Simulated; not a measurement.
## GdInPt, a strained cell with displaced atoms

```xyz
9
Lattice="3.8208 6.7108 -0.0367 -3.8836 6.7471 0.0375 -0.0384 0.0002 3.8873" Properties=species:S:1:pos:R:3 pbc="T T T"
Pt    3.7179    6.8280    1.9143
In   -2.1250    6.8091    3.9019
In   -0.8834   11.7283    0.1322
In   -0.9860    1.7581    0.0185
Gd    0.5407    6.7764    1.8337
Gd    1.4972    2.8048    1.9861
Gd    1.5212   10.5487    1.9472
Pt   -0.0627    4.4961    3.8444
Pt   -0.0818    8.9977    3.7696
```

The numbers come from plane-wave PAW DFT: PBE, collinear spin, 420 eV, 3×3×5 (shifted by 0.5, 0.5, 0 steps) k points, fermi-dirac occupations (width 0.1 eV). Nothing was relaxed.

Magnetic state (reached from a saved solution, and it need not be the lowest): Gd5 down, Gd6 down, Gd7 up.

- Forces: The largest is on In3: 1.05 eV/Å, components (-0.81, 0.03, -0.67). It makes 128° with the line to a nearest neighbour, Pt1 at 2.69 Å.
- Stress: The pressure is 2.2 GPa (compression positive), so with the atoms held at these fractions the cell would first expand; the forces are large, so a full relaxation may end otherwise. The principal stresses 0.7, 1.0, 4.9 GPa differ, so its shape would change too.
- Electronic structure: It is a metal, with about 6.7 states/eV a cell as the mean within 0.25 eV of the Fermi level, mostly Gd d (37 %) and In p (29 %).
- Contacts: Pt–In at 2.67 Å: least valence density 0.39 e/Å³ and ELF 0.30 there. Gd–Pt at 2.88 Å: least valence density 0.30 e/Å³ and ELF 0.20 there. In–Gd at 3.11 Å: least valence density 0.17 e/Å³ and ELF 0.16 there. These are pseudo-fields; inside the PAW spheres they differ from the all-electron ones.
- Moments: Gd5 -7.03, Gd6 -7.02, Gd7 +6.99 μB of spin moment in Bader basins; net size 7.21 μB a cell.

Origin: a strained cell with displaced atoms, so it need not be a known compound. Caveats: the k mesh is coarse if the cell is a metal; f shells without a U or exact exchange are poorly placed.

Timing: the run behind this (9 atoms in its input) needed 1.9 min of wall time on 2 threads (processor not recorded). The program was a development build.
